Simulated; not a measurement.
A free-standing honeycomb monolayer of InSb, relaxed with r2SCAN: 5 runs in a PAW code, each a construction of maximally localised Wannier functions. The sheet's in-plane cell has a = 4.630 Å, b = 4.630 Å (γ = 120.0°), and its outermost atoms lie 0.72 Å apart along the normal. In has 3 Sb at 2.77 Å; Sb has 3 In at 2.77 Å. Non-magnetic throughout. Whether this structure exists isn't addressed.

```
In Sb
1.0
     4.63043    0.00000    0.00000
    -2.31522    4.01007    0.00000
     0.00000    0.00000   24.60000
In Sb
1 1
Direct
  0.33333 0.66667 0.31872
  0.66667 0.33333 0.34795
```
Periodic in the plane only; c spans the vacuum.

Windows count from the top of the filled bands; a dash means that no such window was set (without an outer window there is no disentanglement).

```json
{"functional": "PBE", "SCF mesh": "6×6×1", "trial orbitals": "Sb s, Sb p", "functions": "4", "mesh": "6×6×1", "window (eV)": "–", "frozen (eV)": "–", "Ω total (Å²)": "12.14", "Ω invariant (Å²)": "10.87", "largest spread (Å²)": "3.46", "least projectability": "0.60", "interpolation miss of the model's filled bands (eV, to the nearest computed level)": "0.140"}
{"functional": "PBE", "SCF mesh": "6×6×1", "trial orbitals": "Sb p", "functions": "3", "mesh": "6×6×1", "window (eV)": "–", "frozen (eV)": "–", "Ω total (Å²)": "13.52", "Ω invariant (Å²)": "12.81", "largest spread (Å²)": "4.51", "least projectability": "0.52", "interpolation miss of the model's filled bands (eV, to the nearest computed level)": "0.144"}
{"functional": "r2SCAN", "SCF mesh": "6×6×1", "trial orbitals": "Sb s, Sb p", "functions": "4", "mesh": "6×6×1", "window (eV)": "–", "frozen (eV)": "–", "Ω total (Å²)": "11.73", "Ω invariant (Å²)": "10.52", "largest spread (Å²)": "3.37", "least projectability": "0.63", "interpolation miss of the model's filled bands (eV, to the nearest computed level)": "0.110"}
{"functional": "PBE+SOC", "SCF mesh": "6×6×1", "trial orbitals": "Sb s, Sb p", "functions": "8", "mesh": "6×6×1", "window (eV)": "–", "frozen (eV)": "–", "Ω total (Å²)": "24.33", "Ω invariant (Å²)": "21.73", "largest spread (Å²)": "3.45", "least projectability": "0.59", "interpolation miss of the model's filled bands (eV, to the nearest computed level)": "–"}
{"functional": "PBE+SOC", "SCF mesh": "6×6×1", "trial orbitals": "Sb p", "functions": "6", "mesh": "6×6×1", "window (eV)": "–", "frozen (eV)": "–", "Ω total (Å²)": "27.11", "Ω invariant (Å²)": "25.62", "largest spread (Å²)": "4.52", "least projectability": "0.51", "interpolation miss of the model's filled bands (eV, to the nearest computed level)": "–"}
```

Only the levels marked +SOC include spin-orbit coupling.

Run times: 5 timed runs behind this (inputs of 2 atoms) took 5.6 to 29 s of wall time each (median 14 s), on 4 threads of Arm Neoverse V2. Launch command: `dft run input.yaml --threads 4 --pin off --max-ram 5529MiB --backend cpu --events-out ev --progress --plain --runs-dir out`. The hosts were shared, and the program was a development build.
